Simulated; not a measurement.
Computed with an electronic-structure code, DFT PBE+D3(BJ), scalar-relativistic, plane waves, PAW. Settings: cutoff 420 eV, Γ-centred meshes spaced at most about 0.3 Å⁻¹, and about 0.25 Å⁻¹ or finer for metals (2π included), Gaussian smearing. No spin polarisation in the final relaxations.

All energies are static (0 K, no zero-point motion).

Two forms of IO were relaxed alike.

A.

```
I O
1.0
     3.16331    0.00000    0.00000
     0.00000    3.16331    0.00000
     0.00000    0.00000    3.16331
I O
1 1
Direct
  0.00000 0.00000 0.00000
  0.50000 0.50000 0.50000
```

B.

```
I O
1.0
     3.85471    0.00000    0.00000
    -1.92735    3.33828    0.00000
     0.00000    0.00000    5.96916
I O
2 2
Direct
  0.00000 0.00000 0.00000
  0.00000 0.00000 0.50000
  0.33333 0.66667 0.25000
  0.66667 0.33333 0.75000
```

Task: Which form is favoured at zero pressure, and by what margin per atom?

Result: A is lower, by 8 meV/atom. A has the caesium chloride type, space group Pm-3m (No. 221), 15.8 Å³/atom and no gap on its mesh; B has the nickel arsenide type, space group P6_3/mmc (No. 194), 19.2 Å³/atom and no gap. Counting O atoms around I (those within 1.25 times the shortest such distance or 1.15 times the sum of covalent radii, 1.27 where that leaves under three; the shortest distance is added where it exceeds 1.18 times the sum of covalent radii), A has I 8 from 2.7 Å and B has I 6 from 2.7 Å. B holds I–I chains (shortest 2.98 Å); in A the shortest I–I distance is 3.16 Å, near bonding range too. The denser one is the lower, and pressure would at first widen the difference. Even the lower one lies +0.88 eV/atom against the reference forms of the elements (uncorrected), so neither is stable at this level. Both come from invented guesses. A third cell relaxed alike, in P6_3/mmc, lies 216 meV/atom below the lower of the two.

The k mesh leaves some 4 meV/atom of noise in the energy of each metallic cell. These runs have no spin–orbit coupling, which can matter for I. In Pm-3m an odd number of electrons in the primitive cell allows no gap without spin; a larger cell or a magnetic state could open one. A magnetic state wasn't ruled out in cells without spin, among them Pm-3m, P6_3/mmc. Cells relaxed within their symmetry can be saddle points.

Time and hardware: 3 of the runs behind this (PBE+D3(BJ) cell relaxation; inputs of 2 to 4 atoms) needed 46 s to 2.9 min of wall time each, on one thread of Arm Neoverse N1. Launch command: `dft run input.yaml --threads 1 --pin off --max-ram 2560MiB --backend cpu --events-out ev --progress --plain --runs-dir out`. The hosts were shared, and the program was a development build.
